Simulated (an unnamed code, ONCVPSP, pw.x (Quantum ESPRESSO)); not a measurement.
From atom to crystal: ONCV potential for Cu (Z = 29)

ONCVPSP 4.0.1.1 (patched build) input, shortened (lines: element, Z, core and valence counts, functional; n l f; lmax; l rc ep ncon nbas qcut; lloc lpopt rc5 dvloc0; l nproj debl; icmod fcfact rcfact), PBE, scalar-relativistic:

```
  Cu 29.00    5    2        4      upf
    1    0    2.00
    2    0    2.00
    2    1    6.00
    3    0    2.00
    3    1    6.00
    3    2   10.00
    4    0    1.00
    2
    0    2.50    0.00    3    7    2.20
    1    2.60    0.26    4    7    3.00
    2    1.50    0.00    3    8   12.30
    4    5    1.05    0.00
    0    2    3.50
    1    2    2.90
    2    2    3.20
    3    5.75    1.45
```

In the p channel the program set the typed energies aside and used 0.050, 2.950 Ha.

Atomic tests: cutoffs needed: 54 Ha and 61 Ha (the cutoffs (Ha) at which the residual kinetic energy of the hardest occupied pseudo-wave falls to 1 and 0.1 mHa per electron); ghost test: no bound ghost flagged; GHOST(+) flagged for s at 30.3 eV, p at 107.1 eV; configuration tests: 1 of 4 tests not solved or not reliable.

Crystal test: bcc Cu in pw.x 7.5, no spin, 16³ k-points, Fermi–Dirac smearing 0.01 Ry, cutoffs 145/580 Ry. The reference is all-electron LAPW (unnamed code) with the same functional, mesh and smearing; V0 and B0 come from Birch–Murnaghan fits to the pressures at five volumes. Errors are pseudo minus all-electron; Δ is the rms difference of the E(V) curves that follow from these fits, minima aligned, over ±6 % about the mean V0. Mesh and smearing are coarse, so the numbers serve the comparison and aren't converged zero-temperature values; the lattice is a test structure that the element need not adopt.

All-electron: a0 = 2.885 Å (V0 = 12.01 Å³/atom), B0 = 138.4 GPa.

Problem. How far does the potential miss the all-electron equation of state?

Solution. mean pressure error (GPa): -0.27; a0 (Å): 2.883; a0 error (%): -0.08; B0 error (%): +15.4; Δ (meV/atom): 1.4. The largest radius (2.60 bohr) exceeds half the bond length (2.36 bohr), so the spheres overlap, which is one possible source of error among others. This is a poor potential for the solid. The generator flags a localised state at positive energy (s at 30 eV). Atomic configuration tests: 1 of 4 tests not solved or not reliable.

```
V (Å³/atom)  P all-electron (GPa)  P pseudo (GPa)
     11.418                  7.97            8.80
     11.719                  3.63            3.79
     12.019                 -0.10           -0.48
     12.319                 -3.30           -4.09
     12.620                 -6.04           -7.18
```

Problem. At the middle volume, how do free energy and pressure move when the wave cutoff is lowered (ecutrho kept at four times it)?

Solution.

```json
{"cutoff (Ry)": "65", "shift of F (meV/atom)": "+29341.7", "shift of P (GPa)": "-1343.50"}
{"cutoff (Ry)": "87", "shift of F (meV/atom)": "+3680.6", "shift of P (GPa)": "-313.98"}
{"cutoff (Ry)": "116", "shift of F (meV/atom)": "+78.1", "shift of P (GPa)": "-12.82"}
```

The run at the middle volume (145 k-points, 10 iterations) took about 2.1 min on one core of a shared host (Neoverse-N1, 64 threads, 124 GiB, load 55).
